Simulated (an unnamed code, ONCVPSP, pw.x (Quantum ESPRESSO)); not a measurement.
## From atom to crystal: ONCV potential for titanium

- Element: Ti
- Generator: ONCVPSP 4.0.1.1 (patched build)
- Type: optimised norm-conserving Vanderbilt (ONCV)
- Functional: PBE
- Relativity: scalar-relativistic
- Frozen core: [Ne]
- Valence charge: 12
- Reference configuration: 3s2 3p6 3d2 4s2
- Partial waves: 3s+4s: rc 1.75 bohr, ncon 4, nbas 9, qcut 7.6 1/bohr, 2 projectors; 3p: rc 1.70 bohr, ncon 4, nbas 8, qcut 9.2 1/bohr, 2 projectors, debl 1.4 Ha; 3d: rc 2.50 bohr, ncon 5, nbas 10, qcut 7.6 1/bohr, 2 projectors, debl 1.4 Ha
- Local potential: polynomial inside 1.30 bohr (lpopt 3, dvloc0 6 Ha)
- Core correction: Teter function, fcfact 4.75, rcfact 1.1

In the p channel the program set the typed energies aside and used -1.428, 0.250 Ha.

Atomic tests: cutoffs needed: 21 Ha and 26 Ha (the cutoffs (Ha) at which the residual kinetic energy of the hardest occupied pseudo-wave falls to 1 and 0.1 mHa per electron); ghost test: no bound ghost flagged; no localised positive-energy state flagged; largest excitation error: +158 meV (all-electron minus pseudo) for 3s2 3p6 3d1 4s0, out of 4 test configurations.

Crystal test: bcc Ti in pw.x 7.5, no spin, 14³ k-points, Fermi–Dirac smearing 0.01 Ry, cutoffs 65/260 Ry. The reference is all-electron LAPW (unnamed code) with the same functional, mesh and smearing; V0 and B0 come from Birch–Murnaghan fits to the pressures at five volumes. Errors are pseudo minus all-electron; Δ is the rms difference of the E(V) curves that follow from these fits, minima aligned, over ±6 % about the mean V0. Mesh and smearing are coarse, so the numbers serve the comparison and aren't converged zero-temperature values; the lattice is a test structure that the element need not adopt.

```
V (Å³/atom)  P all-electron (GPa)  P pseudo (GPa)
     16.476                  6.10            6.22
     16.909                  3.01            3.15
     17.343                  0.23            0.39
     17.777                 -2.25           -2.08
     18.210                 -4.47           -4.30
```

All-electron: a0 = 3.264 Å (V0 = 17.38 Å³/atom), B0 = 104.1 GPa.

Pseudopotential: mean pressure error (GPa): +0.15; a0 (Å): 3.265; a0 error (%): +0.05; B0 error (%): -1.0; Δ (meV/atom): 0.6.

Q: At the middle volume, how do free energy and pressure move when the wave cutoff is lowered (ecutrho kept at four times it)?

A:

```tsv
cutoff (Ry)	shift of F (meV/atom)	shift of P (GPa)
29	+2264.9	-80.66
39	+256.8	-11.93
52	+11.1	-0.88
```

Input at the middle volume:

```
&control
  calculation='scf', prefix='x', pseudo_dir='./', outdir='./tmp', tstress=.true., disk_io='none'
/
&system
  ibrav=0, nat=1, ntyp=1, ecutwfc=65, ecutrho=260, nbnd=14,
  occupations='smearing', smearing='fd', degauss=0.01
/
&electrons
  conv_thr=1e-09, mixing_beta=0.4, electron_maxstep=70
/
ATOMIC_SPECIES
Ti 1.0 Ti.UPF
CELL_PARAMETERS angstrom
  -1.63062743 1.63062743 1.63062743
  1.63062743 -1.63062743 1.63062743
  1.63062743 1.63062743 -1.63062743
ATOMIC_POSITIONS crystal
Ti 0.0000 0.0000 0.0000
K_POINTS automatic
14 14 14 0 0 0
```

```bash
pw.x < Ti.scf.in > Ti.scf.out
```

Lines of the output:

```
Message from routine setup:
     using ibrav=0 with symmetry is DISCOURAGED, use correct ibrav instead
     lattice parameter (alat)  =       5.3372  a.u.
     unit-cell volume          =     117.0364 (a.u.)^3
     number of electrons       =        12.00
     number of Kohn-Sham states=           14
     kinetic-energy cutoff     =      65.0000  Ry
     charge density cutoff     =     260.0000  Ry
     scf convergence threshold =      1.0E-09
     Exchange-correlation= PBE
     number of k points=   104  Fermi-Dirac smearing, width (Ry)=  0.0100
     iteration #  1     ecut=    65.00 Ry     beta= 0.40
     total energy              =    -118.58114755 Ry
     estimated scf accuracy    <       0.03165383 Ry
     iteration #  2     ecut=    65.00 Ry     beta= 0.40
     total energy              =    -118.58568088 Ry
     estimated scf accuracy    <       0.00070959 Ry
     iteration #  3     ecut=    65.00 Ry     beta= 0.40
     total energy              =    -118.58578804 Ry
     estimated scf accuracy    <       0.00010062 Ry
     iteration #  4     ecut=    65.00 Ry     beta= 0.40
     total energy              =    -118.58579367 Ry
     estimated scf accuracy    <       0.00000525 Ry
     iteration #  5     ecut=    65.00 Ry     beta= 0.40
     total energy              =    -118.58579348 Ry
     estimated scf accuracy    <       0.00000097 Ry
     iteration #  6     ecut=    65.00 Ry     beta= 0.40
     total energy              =    -118.58579364 Ry
     estimated scf accuracy    <          4.9E-09 Ry
     iteration #  7     ecut=    65.00 Ry     beta= 0.40
     total energy              =    -118.58579364 Ry
     estimated scf accuracy    <          1.3E-09 Ry
     iteration #  8     ecut=    65.00 Ry     beta= 0.40
     the Fermi energy is    13.2377 ev
!    total energy              =    -118.58579364 Ry
     estimated scf accuracy    <          3.0E-11 Ry
     smearing contrib. (-TS)   =      -0.01025438 Ry
     The total energy is F=E-TS. E is the sum of the following terms:
     one-electron contribution =     -40.10716956 Ry
     hartree contribution      =      23.94031266 Ry
     xc contribution           =     -17.37542784 Ry
     ewald contribution        =     -85.03325452 Ry
     convergence has been achieved in   8 iterations
          total   stress  (Ry/bohr**3)                   (kbar)     P=        3.86
     Message from routine punch:
     Nothing written, as per user request (disk_io='none')
```

The run at the middle volume (104 k-points, 8 iterations) took about 9.3 s on one core of a shared host (AMD EPYC 9R45 96-Core Processor, 96 threads, 376 GiB, load 51).
